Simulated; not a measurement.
Rocksalt CsI, relaxed with r2SCAN: the symmetry is Fm-3m (No. 225, cubic); a = 7.786 Å in the conventional setting, 59.01 Å³ an atom. Cs is surrounded by 6 I at 3.89 Å; I is surrounded by 6 Cs at 3.89 Å. One-shot G0W0@PBE in a plane-wave code on a 4×4×4 mesh (contour deformation, no spin-orbit coupling), from a PBE gap of 3.925 eV over the mesh points (the G0W0 gap is direct on the mesh); the number N of bands summed and the screening cutoff rise together. These are computed values for a spin-unpolarised cell that may be hypothetical; none is a measurement.

```tsv
N	cutoff (eV)	1000/N	G0W0 gap (eV)
204	80	4.902	5.884
456	140	2.193	6.032
```

Lay a straight line in 1000/N through these rows.
The slope is -0.0546 eV per unit of 1000/N and the intercept 6.152 eV.

Predict the gap at N = 828 (210 eV).
6.152 + (-0.0546) × 1.208 = 6.086 eV; the run gives 6.081 eV, -0.005 eV from the line.

With that run's result added, what limit do the last two rows suggest?
Their slope is (6.081 − 6.032)/(1.208 − 2.193) = -0.0497, which meets 1/N = 0 at 6.14 eV, against 6.152 eV from the first line. The two lines nearly agree; the k mesh isn't extrapolated.

No spin-orbit coupling is included; it can move band edges with weight on the heavy atoms by tenths of an eV.

Timing: 3 timed runs behind this (inputs of 2 atoms) needed 21 s to 8.4 min of wall time each, on 2 threads of Intel Xeon Platinum 8488C (Sapphire Rapids). Launch command: `dft run input.yaml --threads 2 --pin off --max-ram 3686MiB --backend cpu --events-out ev --progress --plain --runs-dir out`. The hosts were shared, and the program was a development build.
